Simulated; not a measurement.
Consider a crystal of Zr₂ZnN in space group Fd-3m (No. 227), with Zr on 16d; Zn on 8a; N on 8b.

These are results of DFT PBE, scalar-relativistic, plane waves, PAW, not measurements. Cutoff 420 eV, Γ-centred mesh, Gaussian smearing, no spin polarisation.

Energies over the elements count from the elements' standard structures at the same level (N₂ as a molecule), with no fitted energy shifts.

Question: Predict the relaxed structure.

Answer:

Space group Fd-3m:1 (No. 227). a = 9.364 Å, b = 9.364 Å, c = 9.364 Å, α = 90.00°, β = 90.00°, γ = 90.00°
| atom | site | symmetry | x | y | z |
| --- | --- | --- | --- | --- | --- |
| Zr | 16d | .-3m | 0.1250 | 0.6250 | 0.1250 |
| Zn | 8a | -43m | 0.2500 | 0.2500 | 0.2500 |
| N | 8b | -43m | 0.0000 | 0.0000 | 0.5000 |

Zr is surrounded by 2 N at 2.03 Å, 6 Zr at 3.31 Å and 6 Zn at 3.88 Å; around Zn lie 12 Zr at 3.88 Å, 4 N at 4.05 Å and 4 Zn at 4.05 Å; N has 4 Zr at 2.03 Å, 4 Zn at 4.05 Å and 4 N at 4.05 Å.

Question: Where does its energy lie, and is it a metal?

Answer: The energy over the elements is +0.13 eV/atom. The gap on the 8×8×8 mesh of the 8-atom cell is 0 eV (a metal). A positive value: parting into the elements would lower its energy.

The last run used Gaussian smearing of 0.10 eV. Symmetry constrained the relaxation, so the result can be a saddle point. Another cell of Zr2ZnN relaxed alike, in P4/mmm, lies 28 meV/atom lower, so this cell isn't the stable form at this level.

Wall times, where recorded: PBE single point (2 runs, 8 atoms), 15 to 60 s each; PBE cell relaxation (3 runs, 4 to 8 atoms), 2 to 6.9 min each. They ran on one thread of Intel Xeon at 2.5 GHz (Skylake/Cascade Lake). Launch command: `dft run input.yaml --threads 1 --pin off --max-ram 2560MiB --backend cpu --events-out ev --progress --plain --runs-dir out`. The times give a sense of scale, and aren't a controlled comparison. The hosts were shared, and the program was a development build.
